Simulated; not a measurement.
GdSe in the rocksalt structure

**The experiment.** The Crystallography Open Database holds a cell as deposited of cubic GdSe (space group Fm-3m), temperature not stated (1963): a = 5.771 Å, 24.02 Å³/atom.

Computed with an electronic-structure code (plane waves, PAW, 420 eV cutoff): PBE+U (U_eff = 6 eV on Gd 4f), scalar-relativistic, collinear spin, Γ-centred 8×8×4 mesh, 0.05 eV Gaussian smearing. The datasets are the program's generated set soft_2.

```cif
data_structure
_symmetry_space_group_name_H-M 'P 1'
_symmetry_Int_Tables_number 1
_cell_length_a 4.1331
_cell_length_b 4.1331
_cell_length_c 8.2662
_cell_angle_alpha 60.000
_cell_angle_beta 60.000
_cell_angle_gamma 60.000
_cell_volume 99.85
loop_
_atom_site_label
_atom_site_type_symbol
_atom_site_fract_x
_atom_site_fract_y
_atom_site_fract_z
_atom_site_occupancy
Gd1 Gd 0.50000 0.50000 0.25000 1
Se1 Se 0.00000 0.00000 0.00000 1
Gd2 Gd 0.50000 0.50000 0.75000 1
Se2 Se 0.00000 0.00000 0.50000 1
```

The start was a prototype's sites filled with these elements; the Crystallography Open Database holds the compound in this structure.

Magnetic state: antiferromagnetic, site spin moments Gd 7.13, -7.13 μB.

The geometry was relaxed with PBE+U and stays fixed; the gap of the first row includes a band path, the others are on their meshes. A negative pressure means that the level wants a smaller cell.

| level | k-mesh | gap (eV) | P (GPa) | largest spin moment (μB) | f electrons (Löwdin) |
| --- | --- | --- | --- | --- | --- |
| PBE+U (U_eff = 6 eV on Gd 4f) | 8×8×4 | metal | 0.0 | 7.13 | 7.04 |

**Question.** Give the gap, the largest spin moment and the pressure for PBE+U (U_eff = 3 eV on Gd 4f) (8×8×4).

**Answer.** Gap zero (metallic), pressure -0.2 GPa, largest spin moment 7.06 μB.

**Question.** What do the gap, the largest spin moment and the pressure become under PBE+U (U_eff = 7 eV on Gd 4f) (8×8×4)?

**Answer.** Gap zero (metallic), pressure 0.1 GPa, largest spin moment 7.14 μB.

**Why the levels differ.**

To first order a pressure P at this geometry moves the equilibrium volume by ΔV/V ≈ P/B0, with B0 = 76 GPa from PBE+U's equation of state: PBE+U (U_eff = 3 eV on Gd 4f) −0.24/75.6 = −0.3 %, about 24.9 Å³/atom (from 24.96). These are estimates, not relaxations.

The database's cell has 24.02 Å³/atom; among these estimates PBE+U (U_eff = 3 eV on Gd 4f) comes closest, with PBE+U (U_eff = 6 eV on Gd 4f) about as close.

From U = 3 to 7 eV on Gd the pressure goes from -0.2 to 0.1 GPa, the crystal stays metallic, and the largest spin moment goes from 7.06 to 7.14 μB.

**Against experiment.** PBE+U gives 5.845 Å and 24.96 Å³/atom, +3.9 % in volume (+1.3 % in length) from the database's cell. PBE tends to overestimate volumes, and a Hubbard U, which takes the open shell out of the bonding, usually adds to that.

No row holds spin–orbit coupling, which matters for elements this heavy.

The run wasn't fully tested for a lower electronic state.

Pressures are a third of the stress tensor's trace.

Time and hardware: 10 of the runs behind this (inputs of 4 atoms) needed 26 s to 1.9 min of wall time each (median 39 s), on 2 threads of Arm Neoverse N1. Of these: PBE+U single point (2 runs), 26 to 32 s each; PBE+U fixed-volume relaxation (7 runs), 38 to 43 s each. Launch command: `dft run input.yaml --threads 2 --pin off --max-ram 3072MiB --backend cpu --events-out ev --progress --plain --runs-dir out`. Each time covers all that its run computed. The hosts were shared with other jobs. The program was a development build.
